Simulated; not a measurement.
Method: DFT PBE, scalar-relativistic, plane waves, PAW. All cells share a 420 eV cutoff and Γ-centred k meshes spaced at most about 0.3 Å⁻¹ (about 0.25 or finer for metals, 2π included). No spin polarisation.

These are static total energies at zero pressure.

Two relaxed structures of ZnGe2N2:

A.

```
CELL_PARAMETERS angstrom
-2.84753 4.46807 2.76934
2.84753 -4.46807 2.76934
2.84753 4.46807 -2.76934
ATOMIC_POSITIONS crystal
Zn 0.75000 0.75000 0.00000
Zn 0.25000 0.25000 0.00000
Ge 0.84388 0.46152 0.30540
Ge 0.15612 0.53848 0.69460
Ge 0.34388 0.03848 0.38236
Ge 0.65612 0.96152 0.61764
N 0.65202 0.62816 0.28018
N 0.34798 0.37184 0.71983
N 0.15202 0.87184 0.02386
N 0.84798 0.12816 0.97614
```

B.

```
CELL_PARAMETERS angstrom
3.03729 0.00000 0.00000
-1.51864 2.63037 0.00000
0.00000 0.00000 9.68793
ATOMIC_POSITIONS crystal
Zn 0.00000 0.00000 0.00000
Ge 0.33333 0.66667 0.24493
Ge 0.66667 0.33333 0.75507
N 0.33333 0.66667 0.68144
N 0.66667 0.33333 0.31856
```

Question: Which is lower in energy, and by how much?

Answer: A is lower, by 77 meV/atom. A has space group Ibam (No. 72), 14.1 Å³/atom and no gap on its mesh; B has space group P-3m1 (No. 164), 15.5 Å³/atom and no gap. The shortest distance is 1.90 Å (Ge–N) in A and 1.89 Å (Ge–N) in B. Even the lower one lies +0.25 eV/atom against the reference forms of the elements (uncorrected), so neither is stable at this level. In A, Zn has 4 N at 2.07 Å; around Ge lie 2 N at 1.90–1.96 Å; N has 2 Ge at 1.90–1.96 Å and 2 Zn at 2.07 Å. In B, around Zn lie 6 Ge at 2.95 Å and 6 Zn at 3.04 Å; Ge is surrounded by 3 N at 1.89 Å and 3 Zn at 2.95 Å; around N lie 3 Ge at 1.89 Å. Both come from invented guesses. The lowest form computed isn't among them: it has space group Cmc2_1 (No. 36), 20.0 Å³/atom and lies 52 meV/atom below the best shown.

Weakly bound directions are ill-defined at this level, which has no dispersion term (P-3m1), and this can change margins and order among such cells. The zero gap of Ibam, P-3m1 may come from the functional, which often closes small gaps. Cells relaxed within their symmetry can be saddle points. Some types were kept out of the candidates beforehand, so the set may lack a known form.
